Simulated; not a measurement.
Crystal: VAs.

```
CELL_PARAMETERS angstrom
3.06811 0.00000 0.00000
0.00000 3.06811 0.00000
0.00000 0.00000 3.06811
ATOMIC_POSITIONS crystal
V 0.00000 0.00000 0.00000
As 0.50000 0.50000 0.50000
```

The cell was built by a generator and needn't be a form met in nature.

- Program: an electronic-structure code
- Task: single point
- Functional: PBE
- Potentials or basis: built-in PAW
- Cutoff: 420 eV (not typed: the program's choice for these potentials)
- k mesh: 9 × 9 × 9
- Occupations: fermi-dirac, width 0.05 eV
- Spin: collinear spin, ferromagnetic start
- Starting moments: [2.0, 0.0] μB

On this cell: pressure 0.0 GPa; largest force zero by symmetry; net moment 0.00 μB per cell; band gap on the k mesh none (metal or under the smearing width).

The same run follows on a disturbed copy (atoms moved at random, drawn with an rms of 0.05 Å):

```xyz
2
Lattice="3.0681 0.0000 0.0000 0.0000 3.0681 0.0000 0.0000 0.0000 3.0681" Properties=species:S:1:pos:R:3 pbc="T T T"
V     0.0289   -0.0084   -0.0060
As    1.5515    1.5280    1.5611
```

Task: What changes?

Result: The energy (extrapolated to zero smearing) moves by +1.0 meV/atom; pressure 0.1 GPa; largest force 0.121 eV/Å; net moment 0.00 μB per cell; band gap on the k mesh none (metal or under the smearing width).

Forces in eV/Å, atoms in the order of the input:
```
V   -0.039  0.008  0.114
As   0.039 -0.008 -0.114
```

Stress tensor (GPa, compression positive):
```
 0.11 -0.01 -0.08
-0.01  0.12  0.02
-0.08  0.02  0.07
```

Caveats: the starting moments weren't kept.

Run times: of two timed runs behind this (PBE single point; inputs of 2 atoms), the shorter took 3.4 s of wall time and the longer 39 s, on one thread of Intel Xeon at 2.3 GHz. Launch command: `dft run input.yaml --threads 1 --pin off --max-ram 3584MiB --backend cpu --events-out ev --progress --plain --runs-dir out`. The hosts were shared, so the times are rough. The program was a development build.
